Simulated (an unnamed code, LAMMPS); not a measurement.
# Al2O3 with crystalline order left by the classical run (125 atoms): where an added charge goes, part 2 of 4

Aim: add and remove one electron in Al2O3 with crystalline order left by the classical run (125 atoms), with atoms held and relaxed, and read trapping energy and localisation.

unnamed code; Kohn-Sham DFT, PBE, PAW (set soft_2), plane waves.

The cell: 50 Al and 75 O. The quench rate of 10 K/ps is many orders above laboratory rates. The network of bonds at the start is that of the classical potential that made the cell. Only the Γ point is sampled, in a cell whose shortest periodic width is 11 Å.

So far. Step 2 (Single point at the start): The r.m.s. force at the start is 0.93 eV/Å. Step 3 (Relaxation): The relaxation converged after 8 steps, 7.73 eV below its start, with a largest force component of 0.041 eV/Å.

## 5. An extra electron, atoms held

The electron count changes by one with the atoms held: a vertical process, on a uniform background, with spin and a narrow Fermi–Dirac smearing. Its energy against the neutral cell hangs on the program's zero of potential.

input.yaml

```yaml
crystal:
  lattice:
    - [11.1542, 0.0, 0.0]
    - [0.0, 11.1542, 0.0]
    - [0.0, 0.0, 11.1542]
  atoms:
    [... the 125 atom lines of step 4 ...]
total_charge: -1
kpoints:
  mp_grid: { grid: [1, 1, 1] }
hamiltonian:
  xc: pbe
scf:
  occupations: { method: fermi_dirac, width: 0.01 }
  lower_state_search: "off"
output:
  forces: true
  stress: true
  populations: true
  dos:
    method: { smearing: { sigma: 0.1 } }
    de: 0.1
    projected: { site_lists: { Al: [Al], O: [O] } }
  eigenvalues: true
  write_density: true
  write_potential: true
  volumetric_format: npy
magnetization:
  spin_polarized: true
  initial_magnetization: 1
```

Launch:

```console
> dft run input.yaml --threads 4 --pin off --max-ram 8192MiB --backend cpu --events-out ev --progress --plain --runs-dir out
```

Numbers of over 12 decimals in the logs are rounded to 6 here.

The log of the run:

```text
[...]
Crystal: 125 atoms, lattice volume = 1387.763 Å³
Basis set: ecut = 420 eV, 27201 PW (Γ), exchange–correlation on 150×150×150 points (8 copies of the dense FFT grid, shifted against one another)
Bands: 426, of which v1, the nominal top of the filled ones, is band 301 counted from 1 (300 counted from 0)
Symmetry: 1 space group operations
[...]
k-points: 1
[...]
Starting moments: Σ|m| = 1 μB on 125 of 125 sites
[...]
SCF iter   1: F=—  HF=-69654.484690 eV  |F-HF|=—  |Δ(HF+E_count)|=         —  Δρ=5.88e-2 (↑5.82e-2 ↓5.88e-2)  dr2=2.02e2  dr2_m=2.01e-3  M=1.000 μB ∫|m|=1.002 μB  β_m=1.00  ethr=3.10e-3  ⟨swp⟩=6.0  Hψ=3658  notcnv=0  defer=100
[...]
spin=Collinear: Resta preconditioning applied to the charge; magnetization (m = ρ↑ − ρ↓) channel mixes plain (no charge-response kernel on spin).
SCF iter   2: F=—  HF=-69608.948930 eV  |F-HF|=—  |Δ(HF+E_count)|=         —  Δρ=2.63e-2 (↑2.62e-2 ↓2.63e-2)  dr2=4.43e1  dr2_m=4.16e-4  M=0.659 μB ∫|m|=0.692 μB  β_m=0.30  ethr=3.10e-3  ⟨swp⟩=2.0  Hψ=1590  notcnv=0  defer=238
[...]
SCF iter   8: F=—  HF=-69598.948949 eV  |F-HF|=—  |Δ(HF+E_count)|=   4.35e-3  Δρ=1.34e-4 (↑1.24e-4 ↓1.34e-4)  dr2=1.13e-3  dr2_m=2.04e-5  M=0.603 μB ∫|m|=0.630 μB  β_m=0.30  ethr=6.36e-7  ⟨swp⟩=2.5  Hψ=1075  notcnv=0  defer=238
[...]
spin-set hold released at iteration 8 (site moments contracting): the magnetisation degrees of freedom join the quasi-Newton model from the next iteration; the mixer history was flushed
SCF iter   9: F=—  HF=-69598.949255 eV  |F-HF|=—  |Δ(HF+E_count)|=   3.06e-4  Δρ=9.96e-5 (↑9.27e-5 ↓9.96e-5)  dr2=7.06e-4  dr2_m=1.11e-5  M=0.602 μB ∫|m|=0.629 μB  β_m=0.65  ethr=1.88e-7  ⟨swp⟩=2.0  Hψ=616  notcnv=0  defer=238
[...]
SCF iter  18: F=-69598.947880 eV  HF=-69598.947880 eV  |F-HF|=2.26e-9  |Δ(HF+E_count)|=   2.71e-8  Δρ=2.17e-7 (↑2.17e-7 ↓1.99e-7)  dr2=5.86e-10  dr2_m=4.55e-10  M=0.577 μB ∫|m|=0.601 μB  ethr=1.28e-12  ⟨swp⟩=5.0  Hψ=4330  notcnv=0
SCF 1 converged in 18 iterations: F = -69598.947880 eV  dr2 = 5.86e-10
[...]
SCF converged after 18 iterations
Magnetization: 0.5767 μB (300.7883 up, 300.2117 down)
Absolute magnetization: 0.6026 μB (∫|ρ↑−ρ↓|, with the PAW one-centre terms)
[...]
Per-site moments (μB) at R_I (Å): [(0.00157397, 0.760262), (0.00173009, 0.768693), (0.00089743, 0.737224), (0.00121169, 0.761853), (0.000831631, 0.707866), [...]
Free energy (F): -69598.947880 eV
[...]
Internal energy: -69598.937557 eV  (E = F + TS)
E sigma→0 (E₀):  -69598.942718 eV
Entropy (-TS):   -0.010323 eV (-0.083 meV/atom)
Fermi energy:    8.627616 eV
[...]
--- Forces (eV/Å), atoms counted from 1 ---
  atom   1  Al    -0.03886101     0.01432436     0.02441831
  atom   2  Al     0.00621633    -0.01959006    -0.02199012
  atom   3  Al     0.01520495    -0.02762034     0.05227993
  atom   4  Al     0.02123678    -0.00681209     0.02301552
  atom   5  Al     0.06325518     0.01714665    -0.05361656
  atom   6  Al     0.00409884     0.00755919    -0.05019171
  atom   7  Al    -0.01566354     0.01939634     0.00485170
  atom   8  Al    -0.03706941     0.01264733    -0.05621964
  atom   9  Al     0.01563289    -0.04243318    -0.00110851
  atom  10  Al    -0.02879539    -0.01616024    -0.06002165
  atom  11  Al    -0.05401817     0.03129360    -0.04113167
  atom  12  Al    -0.00832699    -0.05653446     0.03023581
  atom  13  Al    -0.03058468     0.02458091     0.01525280
  atom  14  Al     0.05744564     0.07350968    -0.03802710
[...]
atom 124  O     -0.02580034     0.01581169     0.01690853
  atom 125  O     -0.00274581     0.03268210     0.05424919
  max |Σ_I F_I| component: 1.64e-4 eV/Å
--- Stress (GPa, compression-positive) ---
       -7.164799      -0.314868      -0.064408
       -0.314858      -3.468948      -1.144481
       -0.064412      -1.144493      -4.507418
  P = ⅓ Tr σ = -5.0471 GPa (-50.471 kbar)
--- Band table (eV) ---
[...]
--- Löwdin populations: 125 sites ---
  site symbol       q [e]    m [muB]
     0     Al      1.6956     0.0104
     1     Al      1.7456     0.0084
     2     Al      1.7036     0.0077
[...]
124      O      6.7865     0.0023
  spilling = 0.008223 (of n_electrons = 601.000000)
```

Run time: 66 s. Hardware: 4 threads of Intel Xeon Platinum 8259CL at 2.50GHz (Skylake/Cascade Lake), shared host; peak memory 3.3 GiB.

An extra electron, atoms held: the energy stands 8.62 eV above that of the reference, with a moment of 0.58 μB. An odd electron should give 1 μB; this run ended with the carrier shared between both spins.

The levels nearest the highest filled one (over half full), pooled over k-points and spins:

```csv
level less the highest filled one (eV),occupation
-3.45,1
-3.37,1
-3.37,1
0,0.788
0.0263,0.212
1.79,0
1.82,0
1.85,0
```

Spin density in the ac plane at fractional y = 0.117, with atoms of Al and O within 0.2 Å of it.

Ten even steps from '0' (-0.21 × 1e-3 e/Å³) to '9' (4.15 × 1e-3 e/Å³), each cell a mean:
```
0000011100000122111110252023211
0001100111111122111110373023321
0015610011111110011210010122211
1002310011111001001111001111111
1100000111111017710111111101100
1111111000111003410111111017930
1211111000011110000111111005730
1111110001012222210001112210000
0000110010012233210000123442111
0121011000111122100210124542111
0231011111110001100100123431110
0000012100000100000001111211111
1000122211004730000111100100011
1111122322101210000122101751011
1111111222100000111122101530001
1110000011221111111222110000011
1110011001222211111111111111111
1110046200111210000011111111111
1111013100000110043001111111111
0122100000001100143001111111000
0023321000000110000011111110022
2013332101200000001111111110168
0012332103620011122221101121012
0011222101210012222220000122100
```
Columns run along a (11.2 Å), rows up along c (11.2 Å). Atoms in or near the plane, at fractional coordinates: Al at (0.90, 0.56), Al at (0.27, 0.51), Al at (0.37, 0.21), Al at (0.57, 0.95), Al at (0.10, 0.73), O at (0.84, 0.41), O at (0.51, 0.80), O at (0.55, 0.20), O at (0.20, 0.25), O at (0.97, 0.10), O at (0.74, 0.95), O at (0.33, 0.06), O at (0.91, 0.75), O at (0.13, 0.88) and more.

## 6. An extra electron, atoms relaxed

The atoms now respond to the charge; the energy gained comes from screening by the atoms, from trapping if the charge localises, and from any strain left in the reference.

input.yaml, the sections that differ from step 5:

```yaml
output:
  forces: true
relax:
  f_tol: 0.05
  max_steps: 90
# crystal, total_charge, kpoints, hamiltonian, scf, magnetization: as in step 5
```

The log of the run:

```text
[...]
Crystal: 125 atoms, lattice volume = 1387.763 Å³
Basis set: ecut = 420 eV, 27201 PW (Γ), exchange–correlation on 150×150×150 points (8 copies of the dense FFT grid, shifted against one another)
Bands: 426, of which v1, the nominal top of the filled ones, is band 301 counted from 1 (300 counted from 0)
Symmetry: 1 space group operations
[...]
k-points: 1
[...]
Starting moments: Σ|m| = 1 μB on 125 of 125 sites
[...]
SCF iter   1: F=—  HF=-69654.484692 eV  |F-HF|=—  |Δ(HF+E_count)|=         —  Δρ=5.88e-2 (↑5.82e-2 ↓5.88e-2)  dr2=2.02e2  dr2_m=2.01e-3  M=1.000 μB ∫|m|=1.002 μB  β_m=1.00  ethr=3.10e-3  ⟨swp⟩=6.0  Hψ=3658  notcnv=0  defer=100
[...]
SCF iter   2: F=—  HF=-69608.948933 eV  |F-HF|=—  |Δ(HF+E_count)|=         —  Δρ=2.63e-2 (↑2.62e-2 ↓2.63e-2)  dr2=4.43e1  dr2_m=4.16e-4  M=0.659 μB ∫|m|=0.692 μB  β_m=0.30  ethr=3.10e-3  ⟨swp⟩=2.0  Hψ=1590  notcnv=0  defer=238
[...]
SCF iter   8: F=—  HF=-69598.946669 eV  |F-HF|=—  |Δ(HF+E_count)|=   4.41e-3  Δρ=1.35e-4 (↑1.25e-4 ↓1.35e-4)  dr2=1.16e-3  dr2_m=2.04e-5  M=0.603 μB ∫|m|=0.630 μB  β_m=0.30  ethr=6.36e-7  ⟨swp⟩=2.5  Hψ=1075  notcnv=0  defer=238
[...]
SCF iter  11: F=-69598.947864 eV  HF=-69598.947874 eV  |F-HF|=1.01e-5  |Δ(HF+E_count)|=   5.99e-5  Δρ=2.41e-5 (↑2.41e-5 ↓2.36e-5)  dr2=2.59e-5  dr2_m=4.45e-8  M=0.593 μB ∫|m|=0.619 μB  ethr=7.42e-9  ⟨swp⟩=3.5  Hψ=1915  notcnv=0
SCF 1 converged in 11 iterations: F = -69598.947864 eV  dr2 = 2.59e-5
[...]
relax step   1: F+E_penalty+E_count = -69598.94786427 eV  Δ(F+E_penalty+E_count) = +0.000e0 eV  max|allowed force component| = 1.057e-1 eV/Å  Δτ_max = 0.0000 Å  (11 SCF iters, dr2 threshold 6.25e-5 eV, accepted)
[...]
relax step   2: F+E_penalty+E_count = -69598.95367562 eV  Δ(F+E_penalty+E_count) = -5.811e-3 eV  max|allowed force component| = 5.698e-2 eV/Å  Δτ_max = 0.0079 Å  (10 SCF iters, accepted)
[...]
relax step   3: F+E_penalty+E_count = -69598.95643968 eV  Δ(F+E_penalty+E_count) = -2.764e-3 eV  max|allowed force component| = 4.463e-2 eV/Å  Δτ_max = 0.0071 Å  (10 SCF iters, accepted)
SCF converged after 10 iterations
Magnetization: 0.6377 μB (300.8188 up, 300.1812 down)
Absolute magnetization: 0.6671 μB (∫|ρ↑−ρ↓|, with the PAW one-centre terms)
[...]
Per-site moments (μB) at R_I (Å): [(0.0017484, 0.760402), (0.00195673, 0.769010), (0.00101292, 0.738158), (0.00132141, 0.762359), (0.000953301, 0.708707), [...]
Free energy (F): -69598.956440 eV
[...]
Internal energy: -69598.946977 eV  (E = F + TS)
E sigma→0 (E₀):  -69598.951708 eV
Entropy (-TS):   -0.009463 eV (-0.076 meV/atom)
Fermi energy:    8.612149 eV
[...]
Σ components = -69598.956440   (vs F -69598.956440, Δ=0.00e0)
--- Forces (eV/Å), atoms counted from 1 ---
  atom   1  Al     0.00540507    -0.00463551    -0.01335085
  atom   2  Al    -0.00376700    -0.00894477    -0.00283978
  atom   3  Al     0.00350080     0.00604098    -0.01012764
  atom   4  Al     0.00159283     0.00365174    -0.00946289
[...]
atom 125  O     -0.00325938    -0.00005787    -0.01116706
  max |Σ_I F_I| component: 1.52e-4 eV/Å
--- Relaxed structure (3 steps of the walk, 3 accepted, 0 SCFs on fresh bases) ---
  F+E_penalty+E_count = -69598.95643968 eV   max|allowed force component| = 4.463e-2 eV/Å
  atoms:
    - { symbol: Al, position: [0.899433, 0.108755, 0.562697] }
    - { symbol: Al, position: [0.895468, 0.941402, 0.763776] }
    - { symbol: Al, position: [0.847677, 0.811153, 0.509949] }
    - { symbol: Al, position: [0.599941, 0.795849, 0.388282] }
[...]
- { symbol: O, position: [0.075954, 0.934096, 0.733816] }
```

Wall time 84 s (4 threads); peak memory 3.3 GiB; 5.4 min of CPU time.

The relaxation converged after 3 steps, 0.00858 eV below its start, with a largest force component of 0.045 eV/Å.

An extra electron, atoms relaxed: the energy stands 8.62 eV above that of the reference, with a moment of 0.64 μB.

## 7. An extra electron, levels at the relaxed geometry

A single point at the new geometry gives levels and spin density.

input.yaml

```yaml
crystal:
  lattice:
    - [11.1542, 0.0, 0.0]
    - [0.0, 11.1542, 0.0]
    - [0.0, 0.0, 11.1542]
  atoms:
    - { symbol: Al, position: [0.89943, 0.10875, 0.5627] }
    - { symbol: Al, position: [0.89547, 0.9414, 0.76378] }
    - { symbol: Al, position: [0.84768, 0.81115, 0.50995] }
    - { symbol: Al, position: [0.59994, 0.79585, 0.38828] }
    - { symbol: Al, position: [0.81092, 0.2157, 0.84579] }
    - { symbol: Al, position: [0.17283, 0.45068, 0.08629] }
    [... 113 atom lines left out ...]
    - { symbol: O, position: [0.04428, 0.47571, 0.53044] }
    - { symbol: O, position: [0.33791, 0.78823, 0.07456] }
    - { symbol: O, position: [0.61848, 0.95876, 0.35062] }
    - { symbol: O, position: [0.89655, 0.27262, 0.5414] }
    - { symbol: O, position: [0.57911, 0.70585, 0.80153] }
    - { symbol: O, position: [0.07595, 0.9341, 0.73382] }
total_charge: -1
kpoints:
  mp_grid: { grid: [1, 1, 1] }
hamiltonian:
  xc: pbe
scf:
  occupations: { method: fermi_dirac, width: 0.01 }
  lower_state_search: "off"
output:
  forces: true
  stress: true
  populations: true
  dos:
    method: { smearing: { sigma: 0.1 } }
    de: 0.1
    projected: { site_lists: { Al: [Al], O: [O] } }
  eigenvalues: true
  write_density: true
  write_potential: true
  volumetric_format: npy
magnetization:
  spin_polarized: true
  initial_magnetization: 1
```

The log of the run:

```text
[...]
Crystal: 125 atoms, lattice volume = 1387.763 Å³
Basis set: ecut = 420 eV, 27201 PW (Γ), exchange–correlation on 150×150×150 points (8 copies of the dense FFT grid, shifted against one another)
Bands: 426, of which v1, the nominal top of the filled ones, is band 301 counted from 1 (300 counted from 0)
Symmetry: 1 space group operations
[...]
k-points: 1
[...]
Starting moments: Σ|m| = 1 μB on 125 of 125 sites
[...]
SCF iter   1: F=—  HF=-69654.451723 eV  |F-HF|=—  |Δ(HF+E_count)|=         —  Δρ=5.88e-2 (↑5.82e-2 ↓5.88e-2)  dr2=2.02e2  dr2_m=2.05e-3  M=1.000 μB ∫|m|=1.002 μB  β_m=1.00  ethr=3.10e-3  ⟨swp⟩=6.0  Hψ=3658  notcnv=0  defer=100
[...]
SCF iter   2: F=—  HF=-69608.950600 eV  |F-HF|=—  |Δ(HF+E_count)|=         —  Δρ=2.63e-2 (↑2.62e-2 ↓2.63e-2)  dr2=4.43e1  dr2_m=4.03e-4  M=0.666 μB ∫|m|=0.699 μB  β_m=0.30  ethr=3.10e-3  ⟨swp⟩=2.0  Hψ=1590  notcnv=0  defer=238
[...]
SCF iter   8: F=—  HF=-69598.957493 eV  |F-HF|=—  |Δ(HF+E_count)|=   3.46e-3  Δρ=1.33e-4 (↑1.22e-4 ↓1.33e-4)  dr2=1.15e-3  dr2_m=1.50e-5  M=0.627 μB ∫|m|=0.655 μB  β_m=0.30  ethr=5.54e-7  ⟨swp⟩=2.5  Hψ=1022  notcnv=0  defer=238
[...]
SCF iter  10: F=—  HF=-69598.958648 eV  |F-HF|=—  |Δ(HF+E_count)|=   8.21e-4  Δρ=2.35e-5 (↑2.35e-5 ↓2.17e-5)  dr2=4.49e-5  dr2_m=1.90e-7  M=0.636 μB ∫|m|=0.664 μB  β_m=0.82  ethr=1.19e-7  ⟨swp⟩=3.0  Hψ=1084  notcnv=0  defer=238
[...]
SCF iter  14: F=—  HF=-69598.956440 eV  |F-HF|=—  |Δ(HF+E_count)|=   1.94e-7  Δρ=1.85e-6 (↑1.85e-6 ↓1.82e-6)  dr2=1.43e-7  dr2_m=2.44e-10  M=0.639 μB ∫|m|=0.668 μB  β_m=0.72  ethr=1.66e-11  ⟨swp⟩=25.0  Hψ=8029  notcnv=0
SCF iter  15: F=-69598.956440 eV  HF=-69598.956440 eV  |F-HF|=8.21e-9  |Δ(HF+E_count)|=   3.93e-9  Δρ=3.29e-7 (↑3.29e-7 ↓2.82e-7)  dr2=5.50e-9  dr2_m=2.43e-10  M=0.639 μB ∫|m|=0.668 μB  ethr=1.66e-11  ⟨swp⟩=8.0  Hψ=4451  notcnv=0
SCF 1 converged in 15 iterations: F = -69598.956440 eV  dr2 = 5.50e-9
[...]
SCF converged after 15 iterations
Magnetization: 0.6392 μB (300.8196 up, 300.1804 down)
Absolute magnetization: 0.6688 μB (∫|ρ↑−ρ↓|, with the PAW one-centre terms)
[...]
Per-site moments (μB) at R_I (Å): [(0.00175334, 0.760442), (0.0019615, 0.769018), (0.00101568, 0.738182), (0.00132442, 0.762348), (0.000955596, 0.708705), [...]
Free energy (F): -69598.956440 eV
[...]
Internal energy: -69598.947001 eV  (E = F + TS)
E sigma→0 (E₀):  -69598.951721 eV
Entropy (-TS):   -0.009439 eV (-0.076 meV/atom)
Fermi energy:    8.612171 eV
[...]
Σ components = -69598.956440   (vs F -69598.956440, Δ=0.00e0)
--- Forces (eV/Å), atoms counted from 1 ---
  atom   1  Al     0.00595722    -0.00328517    -0.01363374
  atom   2  Al    -0.00439423    -0.00896000    -0.00338453
  atom   3  Al     0.00315914     0.00703385    -0.01080553
  atom   4  Al     0.00161797     0.00322010    -0.00907216
[...]
atom 125  O     -0.00288579    -0.00043337    -0.01129840
  max |Σ_I F_I| component: 1.42e-4 eV/Å
--- Stress (GPa, compression-positive) ---
       -7.272500      -0.324017      -0.083808
       -0.324007      -3.582352      -1.126278
       -0.083813      -1.126290      -4.597837
  P = ⅓ Tr σ = -5.1509 GPa (-51.509 kbar)
--- Band table (eV) ---
[...]
--- Löwdin populations: 125 sites ---
  site symbol       q [e]    m [muB]
     0     Al      1.6960     0.0116
     1     Al      1.7460     0.0095
     2     Al      1.7047     0.0087
[...]
124      O      6.7861     0.0026
  spilling = 0.008221 (of n_electrons = 601.000000)
```

Wall time 52 s (4 threads); peak memory 3.3 GiB; 3.3 min of CPU time.

An extra electron, levels at the relaxed geometry: the energy stands 8.62 eV above that of the reference, with a moment of 0.64 μB.

The levels nearest the highest filled one (over half full), pooled over k-points and spins:

```csv
level less the highest filled one (eV),occupation
-3.42,1
-3.32,1
-3.32,1
0,0.82
0.0303,0.18
1.77,0
1.81,0
1.81,0
```

Spin density in the ac plane at fractional y = 0.117, with atoms of Al and O within 0.2 Å of it.

Values in units of 1e-3 e/Å³, 13 rows by 16 columns, each cell a mean:
```
 0.2  0.1  0.2  0.3  0.3  0.2  0.3  0.8  0.7  0.4  0.3  0.8  1.8  0.6  1.2  0.6
 0.1  0.9  1.5  0.1  0.4  0.5  0.4  0.2  0.1  0.5  0.6  0.2  0.3  0.7  0.9  0.5
 0.4  0.2  0.2  0.2  0.3  0.5  0.3  0.7  2.6  0.2  0.6  0.5  0.5  0.2  1.1  0.1
 0.6  0.4  0.6  0.2 -0.1  0.1  0.7  0.4  0.3  0.2  0.5  0.5  0.5  0.2  3.1  0.6
 0.3  0.2  0.4  0.0  0.1  0.1  0.8  1.2  0.9  0.1  0.1  0.3  1.2  1.5  0.5  0.3
 0.4  0.9  0.1  0.5  0.2  0.4  0.4  0.4  0.4  0.1  0.3  0.3  1.5  1.9  0.5  0.4
 0.1  0.1  0.5  0.9  0.4  0.1  1.2  0.9  0.1  0.2  0.3  0.5  0.4  0.4  0.3  0.6
 0.3  0.3  0.5  1.0  1.0  0.4  0.3  0.4  0.2  0.3  0.7  0.5  0.5  2.5  0.1  0.3
 0.3  0.3  0.1  0.1  0.4  0.8  0.7  0.5  0.5  0.6  0.8  0.6  0.2  0.1  0.1  0.3
 0.5  0.4  0.5  1.8  0.1  0.5  0.7  0.5  0.1  0.3  0.3  0.6  0.6  0.6  0.5  0.4
 0.3  0.8  0.4  0.2  0.0  0.1  0.3  0.2  0.4  1.3  0.1  0.4  0.3  0.4  0.2  0.1
 0.3  1.0  1.4  0.6  0.1  0.4  0.1  0.2  0.1  0.2  0.5  0.4  0.4  0.5  0.2  2.6
 0.1  0.5  1.1  0.8  0.3  1.5  0.0  0.4  0.7  0.9  0.8  0.2  0.2  0.7  0.5  0.4
```
Columns run along a (11.2 Å), rows up along c (11.2 Å). Atoms in or near the plane, at fractional coordinates: Al at (0.90, 0.56), Al at (0.27, 0.51), Al at (0.37, 0.21), Al at (0.57, 0.95), Al at (0.10, 0.73), O at (0.84, 0.41), O at (0.51, 0.80), O at (0.55, 0.20), O at (0.20, 0.25), O at (0.97, 0.10), O at (0.74, 0.95), O at (0.33, 0.06), O at (0.91, 0.75), O at (0.13, 0.88) and more.

## 8. Neutral at the geometry of the electron

The neutral cell at the new geometry gives the energy of that geometry without the charge.

input.yaml

```yaml
crystal:
  lattice:
    - [11.1542, 0.0, 0.0]
    - [0.0, 11.1542, 0.0]
    - [0.0, 0.0, 11.1542]
  atoms:
    [... the 125 atom lines of step 7 ...]
kpoints:
  mp_grid: { grid: [1, 1, 1] }
hamiltonian:
  xc: pbe
scf:
  occupations: { method: fixed }
output:
  forces: true
  stress: true
  populations: true
  dos:
    method: { smearing: { sigma: 0.1 } }
    de: 0.1
    projected: { site_lists: { Al: [Al], O: [O] } }
  eigenvalues: true
```

The log of the run:

```text
[...]
Crystal: 125 atoms, lattice volume = 1387.763 Å³
Basis set: ecut = 420 eV, 27201 PW (Γ), exchange–correlation on 150×150×150 points (8 copies of the dense FFT grid, shifted against one another)
Bands: 425, of which v1, the nominal top of the filled ones, is band 300 counted from 1 (299 counted from 0)
Symmetry: 1 space group operations
[...]
k-points: 1
[...]
SCF iter   1: F=—  HF=-69607.573957 eV  |F-HF|=—  |Δ(HF+E_count)|=         —  Δρ=2.18e-3  dr2=1.08e-1  ethr=1.77e-3  ⟨swp⟩=5.0  Hψ=1519  notcnv=0  defer=121
[...]
SCF iter   9: F=—  HF=-69607.564570 eV  |F-HF|=—  |Δ(HF+E_count)|=   1.33e-7  Δρ=4.31e-6  dr2=1.86e-7  ethr=1.15e-10  ⟨swp⟩=2.0  Hψ=607  notcnv=0  defer=118
SCF iter  10: F=-69607.564570 eV  HF=-69607.564570 eV  |F-HF|=8.59e-9  |Δ(HF+E_count)|=   2.03e-8  Δρ=1.08e-6  dr2=1.10e-8  ethr=1.67e-11  ⟨swp⟩=22.0  Hψ=2911  notcnv=0
SCF 1 converged in 10 iterations: F = -69607.564570 eV  dr2 = 1.10e-8
[...]
SCF converged after 10 iterations
Free energy (F): -69607.564570 eV
[...]
Internal energy: -69607.564570 eV  (E = F + TS)
E sigma→0 (E₀):  -69607.564570 eV
Fermi energy:    5.321839 eV
[...]
Σ components = -69607.564570   (vs F -69607.564570, Δ=0.00e0)
--- Forces (eV/Å), atoms counted from 1 ---
  atom   1  Al     0.04319701    -0.01596988    -0.05450403
  atom   2  Al    -0.00781184     0.01453224     0.02053201
  atom   3  Al    -0.01406212     0.04077349    -0.07719426
  atom   4  Al    -0.01226160     0.00986165    -0.03590132
[...]
atom 125  O      0.00347239    -0.04513980    -0.07809215
  max |Σ_I F_I| component: 1.88e-4 eV/Å
--- Stress (GPa, compression-positive) ---
       -7.590319      -0.340107      -0.084133
       -0.340097      -3.938108      -1.147314
       -0.084137      -1.147327      -4.926001
  P = ⅓ Tr σ = -5.4848 GPa (-54.848 kbar)
--- Band table (eV) ---
[...]
--- Löwdin populations: 125 sites ---
  site symbol       q [e]
     0     Al      1.6784
     1     Al      1.7316
     2     Al      1.6912
[...]
124      O      6.7836
  spilling = 0.008182 (of n_electrons = 600.000000)
```

It took 21 s on 4 threads; peak memory 2.1 GiB.

Neutral at the geometry of the electron: the energy stands 0.00776 eV above that of the reference.

(Part 2 of 4 ends here.)

[Logs are printed without paths, hosts, clocks, repeated set-up lines and the standing remarks that a program may print on its own settings, such as how far it seeks lower states.]

[Hosts, paths, dates, database ids (printed as entryN), source tags and the programs' standing remarks are cut or masked in the printed files.]
